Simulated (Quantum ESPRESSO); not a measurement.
**NaF (Villiaumite): modes at Γ and the response to a field**

Which modes does NaF (Villiaumite) have at the zone centre?

Method: DFT LDA, scalar-relativistic, plane waves, PseudoDojo norm-conserving pseudopotentials, in Quantum ESPRESSO 7.5.

## Step 1: The structure

Symmetry: Fm-3m, No. 225, cubic system. The conventional cell has a = 4.640 Å, b = 4.640 Å, c = 4.640 Å, α = 90.00°, β = 90.00°, γ = 90.00°. Na has 6 F at 2.32 Å nearest. Nearest to F lie 6 Na at 2.32 Å. Farther neighbours and most contacts between anions are not listed.

As a file:

```cif
data_structure
_symmetry_space_group_name_H-M 'P 1'
_symmetry_Int_Tables_number 1
_cell_length_a 3.2810
_cell_length_b 3.2810
_cell_length_c 3.2810
_cell_angle_alpha 60.000
_cell_angle_beta 60.000
_cell_angle_gamma 60.000
_cell_volume 24.97
loop_
_atom_site_label
_atom_site_type_symbol
_atom_site_fract_x
_atom_site_fract_y
_atom_site_fract_z
_atom_site_occupancy
Na1 Na 0.00000 0.00000 0.00000 1
F2 F 0.50000 0.50000 0.50000 1
```

## Step 2: A probe with smearing

A cheap run with smearing and empty bands tells whether the crystal has a gap, which decides between fixed occupations and smearing later on.

The input, probe.in:

```
&CONTROL
  calculation = 'scf'
  prefix      = 'x'
  outdir      = './tmp'
  pseudo_dir  = './pseudo'
  tprnfor     = .true.
  tstress     = .true.
  verbosity   = 'high'
/
&SYSTEM
  ibrav       = 2
  celldm(1)   = 8.76832922
  nat         = 2
  ntyp        = 2
  ecutwfc     = 97.0
  occupations = 'smearing'
  smearing    = 'gaussian'
  degauss     = 0.01
/
&ELECTRONS
  conv_thr         = 1.0d-07
  mixing_beta      = 0.7
  electron_maxstep = 100
/
ATOMIC_SPECIES
 Na     22.9898  Na.upf
 F      18.9984  F.upf
ATOMIC_POSITIONS crystal
 Na     0.000000000   0.000000000   0.000000000
 F      0.500000000   0.500000000   0.500000000
K_POINTS automatic
 6 6 6 0 0 0
```

Launch:

```console
> OMP_NUM_THREADS=1 mpirun -n 4 pw.x -nk 4 -in probe.in > probe.out
```

The program printed:

```text
[banners, grids, parts of the stress and lines that vanish by symmetry left out]
Program PWSCF v.7.5
     bravais-lattice index     =            2
     lattice parameter (alat)  =       8.7683  a.u.
[...]
kinetic-energy cutoff     =      97.0000  Ry
     charge density cutoff     =     388.0000  Ry
     scf convergence threshold =      1.0E-07
[...]
Exchange-correlation= SLA  PW   NOGX NOGC
                           (   1   4   0   0   0   0   0)
[...]
48 Sym. Ops., with inversion, found
[...]
(     0          1          0      )
                  (     0          0          1      )
[...]
(  0.0000000  1.0000000  0.0000000 )
                  (  0.0000000  0.0000000  1.0000000 )
[...]
(     1          0         -1      )
                  (     0          0         -1      )
[...]
(  0.0000000 -1.0000000  0.0000000 )
[...]
(     0          1         -1      )
                  (     0          1          0      )
[...]
( -1.0000000  0.0000000  0.0000000 )
                  (  0.0000000  1.0000000  0.0000000 )
[...]
number of k points=    16  Gaussian smearing, width (Ry)=  0.0100
[...]
End of self-consistent calculation
[...]
the Fermi energy is     4.6818 ev
!    total energy              =    -140.61472842 Ry
[...]
convergence has been achieved in   7 iterations
[...]
atom    1 type  1   force =     0.00000000    0.00000000    0.00000000
     atom    2 type  2   force =     0.00000000    0.00000000    0.00000000
[...]
Total force =     0.000000     Total SCF correction =     0.000000
[...]
total   stress  (Ry/bohr**3)                   (kbar)     P=      -44.96
[...]
XML data file, charge density, pseudopotentials, collected wavefunctions

   JOB DONE.
```

Wall time 2.5 s (4 MPI ranks of Arm Neoverse V1, shared host).

Read from the output:

```
volume per atom   : 12.49 Å³
pressure          : -4.496 GPa
gap on the k-mesh : 5.971 eV
```

A gap of 6.0 eV opens on this mesh, so the crystal is taken as an insulator; the start stands at -4.5 GPa.

## Step 3: Relaxation

The relaxation runs at a cutoff a fifth above that of the response, since stress converges more slowly with the basis than frequencies do. Forces and stress are brought to rest with tight thresholds.

The input, relax.in:

```
&CONTROL
  calculation   = 'vc-relax'
  prefix        = 'x'
  outdir        = './tmp'
  pseudo_dir    = './pseudo'
  tprnfor       = .true.
  tstress       = .true.
  forc_conv_thr = 2.0d-05
  etot_conv_thr = 1.0d-07
  nstep         = 40
/
&SYSTEM
  ibrav       = 2
  celldm(1)   = 8.76832922
  nat         = 2
  ntyp        = 2
  ecutwfc     = 116
  occupations = 'fixed'
  nbnd        = 10
/
&ELECTRONS
  conv_thr         = 1.0d-11
  mixing_beta      = 0.7
  electron_maxstep = 100
/
&IONS
/
&CELL
  press_conv_thr = 0.2
/
ATOMIC_SPECIES
 Na     22.9898  Na.upf
 F      18.9984  F.upf
ATOMIC_POSITIONS crystal
 Na     0.000000000   0.000000000   0.000000000
 F      0.500000000   0.500000000   0.500000000
K_POINTS automatic
 8 8 8 0 0 0
```

Launch:

```console
> OMP_NUM_THREADS=1 mpirun -n 4 pw.x -nk 4 -in relax.in > relax.out
```

The program printed:

```text
[banners, grids, parts of the stress and lines that vanish by symmetry left out]
[banner, memory and clock lines left out]
Program PWSCF v.7.5

[...]
kinetic-energy cutoff     =     116.0000  Ry
     charge density cutoff     =     464.0000  Ry
     scf convergence threshold =      1.0E-11
[...]
energy convergence thresh.=      1.0E-07
     force convergence thresh. =      2.0E-05
     press convergence thresh. =      2.0E-01
     Exchange-correlation= SLA  PW   NOGX NOGC
                           (   1   4   0   0   0   0   0)
[...]
48 Sym. Ops., with inversion, found
[...]
number of k points=    29
[...]
End of self-consistent calculation
[...]
highest occupied, lowest unoccupied level (ev):     0.4643    6.4353
!    total energy              =    -140.61475278 Ry
[...]
convergence has been achieved in  10 iterations
[...]
atom    1 type  1   force =    -0.00000000   -0.00000000   -0.00000000
     atom    2 type  2   force =     0.00000000    0.00000000    0.00000000
     Total force =     0.000000     Total SCF correction =     0.000000
[...]
total   stress  (Ry/bohr**3)                   (kbar)     P=      -44.84
[...]
number of bfgs steps    =   0
[...]
CELL_PARAMETERS (alat=  8.76832922)
[...]
ATOMIC_POSITIONS (crystal)
Na               0.0000000000       -0.0000000000        0.0000000000
F                0.5000000000        0.5000000000        0.5000000000
[...]
New effective cutoffs (rho, wfc):  469.26  117.77
[...]
End of self-consistent calculation
[...]
highest occupied, lowest unoccupied level (ev):     0.6334    6.7273
!    total energy              =    -140.61579721 Ry
[...]
convergence has been achieved in   7 iterations
[...]
atom    1 type  1   force =     0.00000000    0.00000000    0.00000000
     atom    2 type  2   force =    -0.00000000   -0.00000000   -0.00000000
     Total force =     0.000000     Total SCF correction =     0.000000
[...]
total   stress  (Ry/bohr**3)                   (kbar)     P=      -35.31
[...]
number of bfgs steps    =   1
[...]
CELL_PARAMETERS (alat=  8.76832922)
[...]
ATOMIC_POSITIONS (crystal)
Na              -0.0000000000        0.0000000000       -0.0000000000
F                0.5000000000        0.5000000000        0.5000000000
[...]
New effective cutoffs (rho, wfc):  480.26  120.53
[...]
End of self-consistent calculation
[...]
highest occupied, lowest unoccupied level (ev):     0.8999    7.1873
!    total energy              =    -140.61683930 Ry
[...]
convergence has been achieved in   8 iterations
[...]
atom    1 type  1   force =     0.00000000    0.00000000    0.00000000
     atom    2 type  2   force =     0.00000000    0.00000000    0.00000000
     Total force =     0.000000     Total SCF correction =     0.000000
[...]
total   stress  (Ry/bohr**3)                   (kbar)     P=      -18.60
[...]
number of bfgs steps    =   2
[...]
CELL_PARAMETERS (alat=  8.76832922)
[...]
ATOMIC_POSITIONS (crystal)
[...]
New effective cutoffs (rho, wfc):  492.36  123.57
[...]
End of self-consistent calculation
[...]
highest occupied, lowest unoccupied level (ev):     1.2004    7.7062
!    total energy              =    -140.61716763 Ry
[...]
convergence has been achieved in   8 iterations
[...]
atom    1 type  1   force =     0.00000000    0.00000000    0.00000000
     atom    2 type  2   force =    -0.00000000   -0.00000000    0.00000000
     Total force =     0.000000     Total SCF correction =     0.000000
[...]
total   stress  (Ry/bohr**3)                   (kbar)     P=        2.80
[...]
number of bfgs steps    =   3
[...]
CELL_PARAMETERS (alat=  8.76832922)
[...]
ATOMIC_POSITIONS (crystal)
[...]
New effective cutoffs (rho, wfc):  490.78  123.17
[...]
End of self-consistent calculation
[...]
highest occupied, lowest unoccupied level (ev):     1.1609    7.6380
!    total energy              =    -140.61717417 Ry
[...]
convergence has been achieved in   7 iterations
[...]
atom    1 type  1   force =     0.00000000    0.00000000    0.00000000
     atom    2 type  2   force =    -0.00000000   -0.00000000   -0.00000000
     Total force =     0.000000     Total SCF correction =     0.000000
[...]
total   stress  (Ry/bohr**3)                   (kbar)     P=       -0.17
[...]
number of bfgs steps    =   4
[...]
CELL_PARAMETERS (alat=  8.76832922)
[...]
ATOMIC_POSITIONS (crystal)
[...]
New effective cutoffs (rho, wfc):  490.88  123.20
[...]
End of self-consistent calculation
[...]
highest occupied, lowest unoccupied level (ev):     1.1632    7.6420
!    total energy              =    -140.61717420 Ry
[...]
convergence has been achieved in   5 iterations
[...]
atom    1 type  1   force =     0.00000000    0.00000000   -0.00000000
     atom    2 type  2   force =    -0.00000000   -0.00000000    0.00000000
     Total force =     0.000000     Total SCF correction =     0.000000
[...]
total   stress  (Ry/bohr**3)                   (kbar)     P=       -0.00
[...]
bfgs converged in   6 scf cycles and   5 bfgs steps
[...]
End of BFGS Geometry Optimization
     Final enthalpy           =    -140.6171742004 Ry
     File ./tmp/x.bfgs deleted, as requested
[...]
CELL_PARAMETERS (alat=  8.76832922)
[...]
ATOMIC_POSITIONS (crystal)
Na              -0.0000000000        0.0000000000       -0.0000000000
F                0.5000000000        0.5000000000        0.5000000000
[...]
Final scf calculation at the relaxed structure.
[...]
kinetic-energy cutoff     =     116.0000  Ry
     charge density cutoff     =     464.0000  Ry
     scf convergence threshold =      1.0E-13
[...]
press convergence thresh. =      2.0E-01
     Exchange-correlation= SLA  PW   NOGX NOGC
                           (   1   4   0   0   0   0   0)
[...]
48 Sym. Ops., with inversion, found
[...]
number of k points=    29
[...]
End of self-consistent calculation
[...]
highest occupied, lowest unoccupied level (ev):     1.1632    7.6420
!    total energy              =    -140.61716339 Ry
[...]
convergence has been achieved in  13 iterations
[...]
atom    1 type  1   force =    -0.00000000    0.00000000   -0.00000000
     atom    2 type  2   force =     0.00000000    0.00000000    0.00000000
     Total force =     0.000000     Total SCF correction =     0.000000
[...]
total   stress  (Ry/bohr**3)                   (kbar)     P=        0.09
[...]
XML data file, charge density, pseudopotentials, collected wavefunctions
```

It took 34 s on 4 MPI ranks.

Step by step:

| step | energy less that of the first step (eV) | largest force (eV/Å) | pressure (GPa) | volume (Å³) |
| --- | --- | --- | --- | --- |
| 1 | 0.0000 | 0.0000 | -4.48 | 24.97 |
| 2 | -0.0142 | 0.0000 | -3.53 | 24.41 |
| 3 | -0.0284 | 0.0000 | -1.86 | 23.57 |
| 4 | -0.0329 | 0.0000 | 0.28 | 22.71 |
| 5 | -0.0329 | 0.0000 | -0.02 | 22.82 |
| 6 | -0.0329 | 0.0000 | 0.00 | 22.81 |
| 7 | -0.0328 | 0.0000 | 0.01 | 22.81 |

| conventional cell, symmetrised | before | after | change |
| --- | --- | --- | --- |
| a (Å) | 4.640 | 4.502 | -3.0 % |
| b (Å) | 4.640 | 4.502 | -3.0 % |
| c (Å) | 4.640 | 4.502 | -3.0 % |
| volume (Å³/atom) | 12.49 | 11.41 | -8.7 % |

The relaxed structure:

```
Na F
1.0
    -2.25106    0.00000    2.25106
     0.00000    2.25106    2.25106
    -2.25106    2.25106    0.00000
Na F
1 1
Direct
  0.00000 0.00000 0.00000
  0.50000 0.50000 0.50000
```

The last row of the table of steps is pw.x's closing run on a basis chosen anew for the final cell, so its energy can jump.

Numbers from this step:

```
volume per atom   : 11.41 Å³
pressure          : 0.009 GPa
gap on the k-mesh : 6.479 eV
```

The volume changes by -8.7 % from the cell with which this run began.

## Step 4: Ground state

The response is built on this ground state, so it is converged far tighter than an energy would need. With a gap, occupations are fixed, which also allows the response to an electric field.

The input, scf.in:

```
&CONTROL
  calculation = 'scf'
  prefix      = 'x'
  outdir      = './tmp'
  pseudo_dir  = './pseudo'
  tprnfor     = .true.
  tstress     = .true.
/
&SYSTEM
  ibrav       = 2
  celldm(1)   = 8.50776829
  nat         = 2
  ntyp        = 2
  ecutwfc     = 97.0
  occupations = 'fixed'
  nbnd        = 10
/
&ELECTRONS
  conv_thr         = 1.0d-12
  mixing_beta      = 0.7
  electron_maxstep = 100
/
ATOMIC_SPECIES
 Na     22.9898  Na.upf
 F      18.9984  F.upf
ATOMIC_POSITIONS crystal
 Na     0.000000000   0.000000000   0.000000000
 F      0.500000000   0.500000000   0.500000000
K_POINTS automatic
 8 8 8 0 0 0
```

Launch:

```console
> OMP_NUM_THREADS=1 mpirun -n 4 pw.x -nk 4 -in scf.in > scf.out
```

The program printed:

```text
[banners, grids, parts of the stress and lines that vanish by symmetry left out]
[banner, memory and clock lines left out]
Program PWSCF v.7.5

[...]
kinetic-energy cutoff     =      97.0000  Ry
     charge density cutoff     =     388.0000  Ry
     scf convergence threshold =      1.0E-12
[...]
Exchange-correlation= SLA  PW   NOGX NOGC
                           (   1   4   0   0   0   0   0)
[...]
48 Sym. Ops., with inversion, found
[...]
number of k points=    29
[...]
End of self-consistent calculation
[...]
highest occupied, lowest unoccupied level (ev):     1.1632    7.6420
!    total energy              =    -140.61713926 Ry
[...]
convergence has been achieved in  11 iterations
[...]
atom    1 type  1   force =    -0.00000000   -0.00000000   -0.00000000
     atom    2 type  2   force =     0.00000000    0.00000000    0.00000000
     Total force =     0.000000     Total SCF correction =     0.000000
[...]
total   stress  (Ry/bohr**3)                   (kbar)     P=       -0.07
[...]
XML data file, charge density, pseudopotentials, collected wavefunctions
```

Elapsed: 4.5 s, on 4 MPI ranks; 17 s of CPU time.

Numbers from this step:

```
pressure : -0.007000 GPa
```

The cell stands at -0.0070 GPa, close enough for phonons.

(Part 1 of 4 ends here.)

[Host names and launcher messages were left out of these logs when they were recorded.]

[Logs are printed without paths, hosts, clocks, repeated set-up lines and the standing remarks that a program may print on its own settings, such as how far it seeks lower states.]

[Hosts, paths, dates, database ids (printed as entryN), source tags and the programs' standing remarks are cut or masked in the printed files.]
